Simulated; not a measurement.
All numbers below come from an electronic-structure code, DFT PBE, scalar-relativistic, plane waves, PAW. All cells share a 420 eV cutoff and Γ-centred k meshes spaced at most about 0.3 Å⁻¹ (about 0.25 or finer for metals, 2π included). No spin polarisation.

These are static total energies at zero pressure.

Task: Order these relaxed structures of Be₂B₃ by energy, lowest first, with the energy over the lowest of them.
1.

Space group P4/mmm (No. 123). a = 3.465 Å, b = 3.465 Å, c = 3.308 Å, α = 90.00°, β = 90.00°, γ = 90.00°
```csv
atom,site,symmetry,x,y,z
Be,2e,mmm.,0.0000,0.5000,0.5000
B,2g,4mm,0.0000,0.0000,0.2501
B,1c,4/mmm,0.5000,0.5000,0.0000
```

2.

Space group P-4m2 (No. 115). a = 2.938 Å, b = 2.938 Å, c = 4.328 Å, α = 90.00°, β = 90.00°, γ = 90.00°
```
atom  site  symmetry       x       y       z
  Be    2g      2mm. 0.5000  0.0000  0.3215
   B    1a      -4m2  0.0000  0.0000  0.0000
   B    2g      2mm. 0.5000  0.0000  0.7893
```

3.

Space group P-3m1 (No. 164). a = 3.111 Å, b = 3.111 Å, c = 4.801 Å, α = 90.00°, β = 90.00°, γ = 120.00°
| atom | site | symmetry | x | y | z |
| --- | --- | --- | --- | --- | --- |
| Be | 2d | 3m. | 0.3333 | 0.6667 | 0.1252 |
| B | 1a | -3m. | 0.0000 | 0.0000 | 0.0000 |
| B | 2d | 3m. | 0.3333 | 0.6667 | 0.5286 |

Result: 2 (0 meV/atom), 3 (327 meV/atom), 1 (522 meV/atom). Counting B atoms around Be (those within 1.25 times the shortest such distance or 1.15 times the sum of covalent radii, 1.27 where that leaves under three; a plus sign parts nearer from farther groups): cell 2 has Be 8; cell 3 has Be 4; cell 1 has Be 4+4. Cell 2 holds B–B nets (shortest 1.73 Å); cell 3 holds B–B nets (shortest 1.82 Å); cell 1 holds B–B chains (shortest 1.65 Å). All come from invented guesses. The lowest form computed isn't among them: it has space group C2/m (No. 12), 7.7 Å³/atom and lies 278 meV/atom below the best shown. Even the lowest of the cells shown lies +0.31 eV/atom against the elements.

Cells relaxed within their symmetry can be saddle points. Some types were kept out of the candidates beforehand, so the set may lack a known form.
